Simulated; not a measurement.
All numbers below come from an electronic-structure code, DFT PBE, scalar-relativistic, plane waves, PAW. All cells share a 420 eV cutoff and Γ-centred k meshes spaced at most about 0.3 Å⁻¹ (about 0.25 or finer for metals, 2π included). No spin polarisation.

All energies are static (0 K, no zero-point motion).

Two relaxed structures of BaY3Si:

A.

Space group Pm-3m (No. 221). a = 5.540 Å, b = 5.540 Å, c = 5.540 Å, α = 90.00°, β = 90.00°, γ = 90.00°
```tsv
atom	site	symmetry	x	y	z
Ba	1b	m-3m	0.5000	0.5000	0.5000
Y	3c	4/mm.m	0.0000	0.5000	0.5000
Si	1a	m-3m	0.0000	0.0000	0.0000
```

B.

Space group Pm-3m (No. 221). a = 5.623 Å, b = 5.623 Å, c = 5.623 Å, α = 90.00°, β = 90.00°, γ = 90.00°
| atom | site | symmetry | x | y | z |
| --- | --- | --- | --- | --- | --- |
| Ba | 1a | m-3m | 0.0000 | 0.0000 | 0.0000 |
| Y | 3c | 4/mm.m | 0.5000 | 0.0000 | 0.5000 |
| Si | 1b | m-3m | 0.5000 | 0.5000 | 0.5000 |

Question: Which arrangement of the elements on these sites is preferred, and by what margin?

Answer: B is lower, by 1.40 eV/atom. The two share one framework of sites and differ in which element sits where. A has the antiperovskite type, space group Pm-3m (No. 221), 34.0 Å³/atom and no gap on its mesh; B has the antiperovskite type, space group Pm-3m (No. 221), 35.6 Å³/atom and no gap. Counting Ba or Y atoms around Si (for each partner element, those within 1.25 times its shortest distance or 1.15 times the sum of covalent radii, where it is the nearest in units of that sum or under 1.3; the shortest distance is added where it is long for a bond), A has Si 12 from 3.9 Å and B has Si 6. The lower one is the more open, so pressure narrows the difference. In A, around Ba lie 6 Y at 2.77 Å; Y has 2 Ba at 2.77 Å, 4 Si at 3.92 Å and 8 Y at 3.92 Å; Si is surrounded by 12 Y at 3.92 Å. In B, Ba has 12 Y at 3.98 Å; around Y lie 2 Si at 2.81 Å, 4 Ba at 3.98 Å and 8 Y at 3.98 Å; Si is surrounded by 6 Y at 2.81 Å. Both come from invented guesses. Shaken at random and relaxed again, B falls into a cell with space group Pmma (No. 51), 14 meV/atom lower and the lowest form computed, so it is a saddle point or a shallow minimum.
